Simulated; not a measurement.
All numbers below come from DFT PBE, scalar-relativistic, plane waves, PAW. All cells share a 420 eV cutoff and Γ-centred k meshes spaced at most about 0.3 Å⁻¹ (about 0.25 or finer for metals, 2π included). No spin polarisation.

Temperature and zero-point effects are left out.

Compare these two cells of SbS₃, each relaxed at this level.

A.

```
Sb S
1.0
    -2.75376    2.75376    2.75376
     2.75376   -2.75376    2.75376
     2.75376    2.75376   -2.75376
Sb S
1 3
Cartesian
  0.0000 0.0000 0.0000
  2.7538 0.0000 0.0000
  0.0000 2.7538 0.0000
  0.0000 0.0000 2.7538
```

B.

```
Sb S
1.0
    -1.84851    1.84851    6.15760
     1.84851   -1.84851    6.15760
     1.84851    1.84851   -6.15760
Sb S
1 3
Direct
  0.00000 0.00000 0.00000
  0.50000 0.50000 0.00000
  0.25000 0.75000 0.50000
  0.75000 0.25000 0.50000
```

Task: Which form is favoured at zero pressure, and by what margin per atom?

Result: A is lower, by 151 meV/atom. A has space group Im-3m (No. 229), 20.9 Å³/atom and no gap on its mesh; B has space group I4/mmm (No. 139), 21.0 Å³/atom and no gap. Counting S atoms around Sb (those within 1.25 times the shortest such distance or 1.15 times the sum of covalent radii, 1.27 where that leaves under three), A has Sb 6 and B has Sb 4. Even the lower one lies +0.28 eV/atom against the reference forms of the elements (uncorrected), so neither is stable at this level. In A, around Sb lie 6 S at 2.75 Å; S has 2 Sb at 2.75 Å and 4 S at 2.75 Å. In B, Sb is surrounded by 4 S at 2.61 Å; S on a site of symmetry 4/mmm has 4 Sb at 2.61 Å; around S on a site of symmetry -4m2 lie 4 S at 2.61 Å. Both come from invented guesses.

No dispersion correction is applied, so the spacing and binding between layers, chains or molecules are poorly described (I4/mmm), and this can change margins and order among such cells. These runs have no spin–orbit coupling, which can matter for Sb. In Im-3m, I4/mmm an odd number of electrons in the primitive cell allows no gap without spin; a larger cell or a magnetic state could open one. Cells relaxed within their symmetry can be saddle points.
